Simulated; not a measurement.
# Energy, volume and coordination in La4TaRh

Computed with DFT PBE, scalar-relativistic, plane waves, PAW. Settings: cutoff 420 eV, Γ-centred meshes spaced at most about 0.3 Å⁻¹, and about 0.25 Å⁻¹ or finer for metals (2π included), Gaussian smearing. No spin polarisation.

Temperature and zero-point effects are left out. Rows are sorted by volume; energies count from the lowest form computed. Coordination counts all near atoms (those within 1.25 times the shortest distance at each site; a plus sign parts nearer from farther groups; a slash parts the counts of unlike sites).

| row | form | source | atoms | coordination | V (Å³/atom) | gap on mesh (eV) | ΔE (meV/atom) |
| --- | --- | --- | --- | --- | --- | --- | --- |
| 1 | P6/mmm | invented | 6 | La 5+6, Ta 2+12, Rh 2+12 | 25.4 | 0 | 0 |
| 2 | F-43m | invented | 6 | La 6+6, Ta 16, Rh 16 | 27.9 | 0 | ? |
| 3 | Cmmm | invented | 6 | La 2/4, Ta 2, Rh 4+4 | 30.5 | 0 | 37 |
| 4 | P-43m | invented | 6 | La 2, Ta 4, Rh 4 | 38.2 | 0 | 253 |
| 5 | I4/mmm | invented | 6 | La 1, Ta 2+4, Rh 2 | 39.0 | 0 | 362 |

The cell of row 2:

```
CELL_PARAMETERS angstrom
0.00000 4.37508 4.37508
4.37508 0.00000 4.37508
4.37508 4.37508 0.00000
ATOMIC_POSITIONS crystal
La 0.37438 0.37438 0.37438
La 0.87685 0.37438 0.37438
La 0.37438 0.37438 0.87685
La 0.37438 0.87685 0.37438
Ta 0.75000 0.75000 0.75000
Rh 0.00000 0.00000 0.00000
```

Q: How far above the lowest form does the open row lie?

A: 0.64 eV/atom, which puts it above row 5, the highest in the table. Counting all near atoms, row 2 has La 6+6, Ta 16, Rh 16 and the lowest form (row 1) has La 5+6, Ta 2+12, Rh 2+12.

An observed structure of this formula, if there is one, may be missing.

Spin–orbit coupling, which can matter for Ta, is left out. Even the lowest of the cells shown lies +0.30 eV/atom against the elements. Cells relaxed within their symmetry can be saddle points. Some structure types and database cells were kept out of the candidates from the start, so a known form may be missing.
